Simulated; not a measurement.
Elements on the sites of an ideal bcc lattice, at a guessed lattice constant:

```yaml
crystal:
  lattice:
    - [-4.97572, 4.97572, -1.65857]
    - [-4.97572, -1.65857, 4.97572]
    - [1.65857, 4.97572, 4.97572]
  atoms:
    - { symbol: Cu, position: [0.50000, 0.50000, 0.00000] }
    - { symbol: Cu, position: [0.00000, 0.50000, 0.50000] }
    - { symbol: Cu, position: [0.60000, 0.60000, 0.60000] }
    - { symbol: Cu, position: [0.30000, 0.30000, 0.80000] }
    - { symbol: Cu, position: [0.80000, 0.80000, 0.80000] }
    - { symbol: Zn, position: [0.10000, 0.60000, 0.10000] }
    - { symbol: Zn, position: [0.70000, 0.70000, 0.20000] }
    - { symbol: Zn, position: [0.30000, 0.80000, 0.30000] }
    - { symbol: Zn, position: [0.40000, 0.40000, 0.40000] }
    - { symbol: Zn, position: [0.70000, 0.20000, 0.70000] }
    - { symbol: Ag, position: [0.00000, 0.00000, 0.00000] }
    - { symbol: Ag, position: [0.60000, 0.10000, 0.10000] }
    - { symbol: Ag, position: [0.50000, 0.00000, 0.50000] }
    - { symbol: Ag, position: [0.90000, 0.40000, 0.90000] }
    - { symbol: Ag, position: [0.40000, 0.90000, 0.90000] }
    - { symbol: Sn, position: [0.20000, 0.20000, 0.20000] }
    - { symbol: Sn, position: [0.80000, 0.30000, 0.30000] }
    - { symbol: Sn, position: [0.10000, 0.10000, 0.60000] }
    - { symbol: Sn, position: [0.90000, 0.90000, 0.40000] }
    - { symbol: Sn, position: [0.20000, 0.70000, 0.70000] }
```

Cell and atoms were relaxed without symmetry on coarser meshes and computed once more. Computed with an electronic-structure code, DFT PBE, scalar-relativistic, plane waves, PAW.

Settings: cutoff 420 eV, Γ-centred mesh 5×5×5 on the computed 20-atom cell, Gaussian smearing of 0.10 eV; no spin polarisation.

The relaxation ran on 2×2×2 (shifted) and then 3×3×3 k points with a smearing of 0.1 eV, from sites shaken by 0.02 Å.

Problem. What does the relaxation give?

Solution. A volume of 18.21 Å³/atom and no gap on the mesh. It lies 0.05 eV/atom above the elements' standard states (static lattices, no corrections for gases). The atoms leave their sites by 0.68 Å (root mean square) and 1.15 Å at most, and the cell stretches by up to 16.9 % at fixed volume, so the lattice hasn't survived.

```xyz
20
Lattice="-4.4240 5.0653 -2.3402 -4.5469 -2.1990 5.6928 1.5517 4.5216 5.0474" Properties=species:S:1:pos:R:3 pbc="T T T"
Cu   -4.3413    1.7218    1.3710
Cu   -1.6508    1.3440    5.3758
Cu   -4.4521    4.8094    4.3884
Cu   -1.9632    5.0312    4.3474
Cu   -5.1168    5.1288    6.9378
Zn   -3.1419    0.0341    3.8179
Zn   -5.6147    2.2483    3.5294
Zn   -4.4953    1.0729    5.8452
Zn   -3.0442    2.7271    3.5398
Zn   -3.3271    6.8506    3.2313
Ag   -6.7049    7.1036    7.9933
Ag   -2.8403    3.3501   -0.3950
Ag   -1.6771    4.9124    1.6672
Ag   -5.1159    7.3159    5.4060
Ag   -4.1434    3.7951    9.0944
Sn   -1.6399    0.9579    1.2933
Sn   -4.6408    4.4971    1.6412
Sn   -0.2009    3.0393    3.4177
Sn   -7.0193    4.4396    5.0352
Sn   -2.9922    3.4635    6.4509
```

The final mesh leaves forces up to 0.12 eV/Å and stresses up to 0.5 GPa: the relaxation ran on a coarser mesh, so the cell's shape, its bonds and its energy belong partly to that mesh.

Cost: 2 runs of about 17 core-minutes in all (earlier runs that led there not counted), on Intel Xeon 6975P-C (Granite Rapids) (shared hosts).